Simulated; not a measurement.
## What moves the pressure of Rh?

```yaml
crystal:
  lattice:
    - [-1.53523, 1.53523, 1.53523]
    - [1.53523, -1.53523, 1.53523]
    - [1.53523, 1.53523, -1.53523]
  atoms:
    - { symbol: Rh, position: [0.00000, 0.00000, 0.00000] }
```

The cell was built from the bcc type and relaxed in the same program, and has space group Im-3m; it needn't be a known or the stable phase.

Spin polarisation is left out, and whether a magnetic state lies lower isn't shown here.

Level of theory: DFT, PBE, all-electron LAPW, scalar-relativistic.

The runs use a Γ-centred 16×16×16 k mesh, Fermi–Dirac smearing of 0.05 eV, basis error target 0.5 meV/atom, no spin polarisation.

In this reference run the pressure is 0.0 GPa (positive in compression). Each change below is made alone, on the same k mesh, with fractional coordinates held unless an atom is moved; x, y and z are the Cartesian axes.

Task: Order the changes by the shift of the pressure, most negative first.
A. volume scaled by 0.975
B. functional lda
C. no relativity
D. functional r2scan
E. volume scaled by 1.025
F. spin-orbit coupling on

Result: B (-15.5 GPa), D (-6.0 GPa), E (-5.4 GPa), F (+0.3 GPa), A (+6.3 GPa), C (+8.3 GPa).

Run times: 7 timed runs behind this took 13 s to 2.7 min of wall time each (median 18 s), on one thread of AMD EPYC 7R43 (Zen 3) or Arm Neoverse V1. Launch command: `dft run input.yaml --threads 1 --pin off --max-ram 2048MiB --backend cpu --events-out ev --progress --plain --runs-dir out`. The hosts were shared with other jobs. The program was a development build.
